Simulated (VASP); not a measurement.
Set up this calculation in VASP 6.6.1, as the native input.

```
Task                   : single point
Functional             : BLYP
Potentials or basis    : VASP PAW PBE potentials, release 64 (K_sv)
Cutoff                 : 520 eV
k mesh                 : 14 × 14 × 7
Occupations            : fermi-dirac, width 0.1 eV
Spin                   : no spin polarisation
Dipole correction      : no
Further INCAR settings : ALGO = Fast; EDIFF = 1e-07; NBANDS = 16
```

The structure of K lies in POSCAR:

```
K
1.0
   -3.2322000323      2.6647373895      2.3477968703
    2.6647373895     -3.2322000323      2.3477968703
    5.9148273663      5.9148273663     -3.3871057399
K
2
Direct
    0.9592493784      0.0407506216      0.0000000000
    0.7907506216      0.2092493784      0.5000000000
```

This isn't the form of K at room conditions, which is bcc.

These files were run (other wordings do the same):

INCAR

```
AGGAC = 1.0
AGGAX = 1.0
ALDAC = 0.0
ALDAX = 1.0
ALGO = Fast
EDIFF = 1E-7
ENCUT = 520
GGA = B5
ISIF = 2
ISMEAR = -1
LASPH = True
LCHARG = True
LELF = True
LREAL = False
LVHAR = True
LWAVE = False
NBANDS = 16
NELM = 60
PREC = Accurate
SIGMA = 0.1
```

KPOINTS

```
k-points
0
Gamma
  14 14 7
```

Potentials or basis: VASP PAW PBE potentials, release 64 (K_sv).

Run with:

```sh
$ cat potpaw_PBE.64/K_sv/POTCAR > POTCAR
$ mpirun -np 1 vasp_std > vasp.out
```

Results of the run:

- Pressure: 0.0 GPa
- Band gap on the k mesh: none (metal or under the smearing width)

Caveat: the PAW data sets were made with another functional, which shifts forces and pressure a little.

It took 15 min on 1 thread of AMD EPYC 9R14 (Zen 4), on a shared host, peak memory 0.78 GiB.
